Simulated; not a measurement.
Input

```yaml
crystal:
  lattice:
    - [3.3364766942, 0.0, 0.0]
    - [0.0, 3.3364766942, 0.0]
    - [0.0, 0.0, 3.3364766942]
  atoms:
    - { symbol: Tl, position: [0.0, 0.0, 0.0] }
hamiltonian:
  xc: rpbe
  pseudopotentials:
    kind: paw
    paw:
      Tl: "pseudopotentials/Tl.paw"
basis:
  ecutwfc: 420
  fft_grid_basis: typed
kpoints:
  mp_grid: { grid: [11, 11, 11], shift: [0, 0, 0] }
magnetization:
  spin_polarized: false
scf:
  occupations: { method: fermi_dirac, width: 0.1 }
  lower_state_search: "off"
output:
  stress: true
```

Output

```
Engine: dft, aarch64-unknown-linux-gnu
Pseudopotentials: kind: paw
Pseudopotential: Tl, paw, valence charge 13, recommended cutoff 420 eV (normal) 
Functional definition: RPBE
  parameter kappa = 0.804
  parameter beta = 0.06672455060314922
  exchange = rpbe_x(kappa = kappa, mu = beta*pi^2/3)
  correlation = pbe_c(beta = beta)
Crystal: 1 atoms, lattice volume = 37.142 Å³
Basis set: ecut = 420 eV, 739 PW (Γ)
Bands: 11, of which v1, the nominal top of the filled ones, is band 7 counted from 1 (6 counted from 0)
Symmetry: 48 space group operations
Space group: Pm-3m (ITA 221), of the structure as read, at distance tolerance 3.3e-5 Å
k-points: 56 of 1331
Non-local potential: Tl, projectors of the file, l = 0: 2, l = 1: 2, l = 2: 2, l = 3: 1
PAW form: soft (Blöchl's): semilocal exchange-correlation on the pseudo side does not see the compensation charge
PAW frozen core: Tl, regenerated for the run's functional, and the local potential with it (the file was generated under x = pbe(κ = 0.804, μ = 0.2195149727645171), c = pbe(β = 0.06672455060314922))
PAW one-centre angular grid: Tl, 590 points (default); XC on 64 Gauss nodes
Initial density: superposition of atomic densities (neutral atoms: chi_scale 0, normalization atom), corrected by the library's trained network
Initial wavefunctions: pseudopotential atomic-orbital guess
Functional: x = rpbe, c = pbe(β = 0.06672455060314922)
SCF iter   1: F=—  HF=-11459.000599 eV  |F-HF|=—  |Δ(HF+E_count)|=         —  Δρ=1.17e-3  dr2=4.80e-4  ethr=1.77e-3  ⟨swp⟩=5.3  Hψ=3850  notcnv=0
SCF iter   2: F=—  HF=-11458.999851 eV  |F-HF|=—  |Δ(HF+E_count)|=   7.49e-4  Δρ=5.60e-4  dr2=8.59e-5  ethr=3.69e-6  ⟨swp⟩=2.2  Hψ=1389  notcnv=0
SCF iter   3: F=—  HF=-11458.999849 eV  |F-HF|=—  |Δ(HF+E_count)|=   2.04e-6  Δρ=5.43e-5  dr2=1.10e-6  ethr=6.61e-7  ⟨swp⟩=2.0  Hψ=964  notcnv=0
SCF iter   4: F=—  HF=-11458.999850 eV  |F-HF|=—  |Δ(HF+E_count)|=   1.74e-6  Δρ=2.90e-5  dr2=1.52e-7  ethr=8.49e-9  ⟨swp⟩=2.2  Hψ=978  notcnv=0
iter 5 did not close the SCF: its close was put off for the readings that it lacked (scf_convergence_deferred on its scf_iter line)
SCF iter   5: F=-11458.999851 eV  HF=-11458.999851 eV  |F-HF|=1.00e-8  |Δ(HF+E_count)|=   5.06e-7  Δρ=2.80e-6  dr2=1.98e-9  ethr=1.17e-9  ⟨swp⟩=2.4  Hψ=967  notcnv=0
SCF iter   6: F=-11458.999851 eV  HF=-11458.999851 eV  |F-HF|=3.09e-11  |Δ(HF+E_count)|=   1.28e-8  Δρ=1.80e-7  dr2=1.01e-11  ethr=1.52e-11  ⟨swp⟩=1.5  Hψ=1872  notcnv=0
SCF 1 converged in 6 iterations: F = -11458.999851 eV  dr2 = 1.01e-11
SCF converged after 6 iterations
Free energy (F): -11458.999851 eV
Harris-Foulkes:  -11458.999851 eV  (|F-HF|=3.09e-11)
Internal energy: -11458.978337 eV  (E = F + TS)
E sigma→0 (E₀):  -11458.989094 eV
Entropy (-TS):   -0.021514 eV (-21.514 meV/atom)
Fermi energy:    7.418925 eV
--- Per-component energies (eV) ---
  E_band       = -32.463498
  E_kinetic    = 332.820322
  E_local      = -1060.494178  (includes V_loc(G=0)·N_el)
  E_nonlocal   = 316.749038
  E_hartree    = 395.911302
  E_xc         = -230.570035
  E_vxc        = -140.977211  (∫ρ·V_xc dr)
  E_paw        = -10178.768020  (= ΣΔE_a)
  E_vpaw       = -272.384079  (= ΣTr[D̂ρ^β])
  E_aug_tail   = 0.000034  (compensation charges beyond the density's cutoff)
  E_ewald      = -1034.725818
  E_core_change = 0.099018  (= ΣΔE_core)
  E_smearing   = -0.021514  (= −TS)
  E_closure    = 0.000000  (closes the sum)
  Σ components = -11458.999851   (vs F -11458.999851, Δ=0.00e0)
--- Stress (GPa, compression-positive) ---
        0.026513       0.000000       0.000000
        0.000000       0.026513       0.000000
       -0.000000       0.000000       0.026513
  P = ⅓ Tr σ = 0.0265 GPa (0.265 kbar)
```

Run time: the RPBE equation of state behind this took 0.65 s of wall time on 2 threads (processor not recorded). The program was a development build.
